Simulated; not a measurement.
## YIr₂Si₂ (ThCr2Si2-type structure)

The computed numbers are results of PBE, scalar-relativistic (no spin polarisation) in a plane-wave PAW code at 420 eV, Γ-centred 10×10×10 mesh, 0.05 eV Gaussian smearing. The datasets are the program's generated set soft_2.

```cif
data_structure
_symmetry_space_group_name_H-M 'P 1'
_symmetry_Int_Tables_number 1
_cell_length_a 5.7621
_cell_length_b 5.7621
_cell_length_c 5.7621
_cell_angle_alpha 138.522
_cell_angle_beta 138.522
_cell_angle_gamma 60.104
_cell_volume 83.06
loop_
_atom_site_label
_atom_site_type_symbol
_atom_site_fract_x
_atom_site_fract_y
_atom_site_fract_z
_atom_site_occupancy
Y1 Y 0.00000 0.00000 0.00000 1
Ir1 Ir 0.75000 0.25000 0.50000 1
Ir2 Ir 0.25000 0.75000 0.50000 1
Si1 Si 0.37840 0.37840 0.00000 1
Si2 Si 0.62160 0.62160 0.00000 1
```

The compound is reported in the structure type of the start.

**Question.** Which orbitals carry the states at the Fermi level, and how many states are there?

**Answer.** Within 0.1 eV of it: Ir 5d 37 %, Y 4d 34 %, Si 3p 22 % (shares among the projected shells). The density of states at the Fermi level is about 1.8 states/eV per cell, averaged over 0.3 eV.

Density of states (tetrahedra, averaged over 0.3 eV; states/eV per cell of 5 atoms; energy in eV from the Fermi level; projections on Löwdin-orthogonalised atomic orbitals, summed over sites):

```
    E  total  Ir 5d  Y 4d  Si 3p  Ir 6s  Si 3s
-7.60    0.0    0.0   0.0    0.0    0.0    0.0
-7.30    0.0    0.0   0.0    0.0    0.0    0.0
-7.00    0.5    0.2   0.0    0.2    0.1    0.0
-6.70    2.2    0.8   0.1    0.8    0.3    0.1
-6.40    2.6    1.0   0.1    1.0    0.3    0.1
-6.10    2.6    1.0   0.1    1.0    0.2    0.1
-5.80    2.3    1.1   0.1    0.8    0.2    0.0
-5.50    3.0    1.7   0.1    0.9    0.1    0.0
-5.20    3.7    2.3   0.2    1.0    0.1    0.0
-4.90    3.7    2.3   0.2    1.1    0.1    0.0
-4.60    4.2    2.6   0.3    1.1    0.2    0.0
-4.30    7.2    4.9   0.4    1.4    0.1    0.1
-4.00    6.6    4.3   0.4    1.4    0.1    0.1
-3.70    3.6    2.3   0.2    0.8    0.1    0.1
-3.40    5.1    3.6   0.3    0.9    0.1    0.1
-3.10    4.0    2.7   0.2    0.8    0.1    0.1
-2.80    5.1    3.7   0.3    0.8    0.1    0.1
-2.50    5.4    4.3   0.3    0.5    0.1    0.1
-2.20    4.1    3.2   0.2    0.5    0.0    0.1
-1.90    4.4    3.4   0.2    0.5    0.0    0.1
-1.60    2.2    1.5   0.2    0.3    0.0    0.0
-1.30    3.7    2.0   0.8    0.6    0.1    0.1
-1.00    2.2    1.0   0.5    0.4    0.1    0.1
-0.70    1.8    0.7   0.5    0.3    0.1    0.1
-0.40    1.5    0.5   0.4    0.3    0.1    0.1
-0.10    1.8    0.6   0.5    0.4    0.0    0.0
 0.20    1.5    0.5   0.5    0.3    0.0    0.0
 0.50    1.9    0.7   0.7    0.4    0.0    0.0
 0.80    2.3    1.1   0.6    0.4    0.0    0.0
 1.10    3.7    2.1   0.7    0.6    0.1    0.0
 1.40    2.6    1.0   0.8    0.5    0.1    0.1
 1.70    1.6    0.5   0.7    0.3    0.0    0.1
 2.00    2.0    0.4   1.1    0.2    0.0    0.1
 2.30    1.4    0.2   0.8    0.2    0.0    0.0
 2.60    2.5    0.3   1.2    0.3    0.1    0.3
 2.90    3.0    0.3   1.5    0.3    0.1    0.3
 3.20    3.0    0.2   1.6    0.3    0.2    0.3
 3.50    3.3    0.2   1.8    0.3    0.2    0.4
 3.80    4.1    0.3   2.2    0.6    0.2    0.5
 4.10    4.2    0.3   2.2    0.6    0.2    0.4
 4.40    3.9    0.4   1.5    0.7    0.5    0.4
 4.70    3.6    0.3   1.2    0.7    0.4    0.3
 5.00    4.3    0.4   1.5    0.9    0.5    0.3
 5.30    4.5    0.5   1.2    1.6    0.3    0.2
 5.60    2.8    0.3   0.5    1.0    0.2    0.2
 5.90    2.9    0.3   0.4    0.9    0.2    0.2
```

With 53 valence electrons in the calculation's cell and no magnetic order, the bands, two electrons each, can't all be full or empty: band theory demands a metal. (Only strong correlation, outside this picture, could make a Mott insulator of it.)

These numbers lack spin–orbit coupling. Spin polarisation wasn't tried.

Time and hardware: the PBE single point behind this (5 atoms in its input) took 31 s (wall time) on 4 threads of Arm Neoverse V2, with a peak memory of 0.87 GiB. Command: `dft run input.yaml --threads 4 --pin off --max-ram 7168MiB --backend cpu --events-out ev --progress --plain --runs-dir out`. The host was shared with other jobs. The program was a development build.
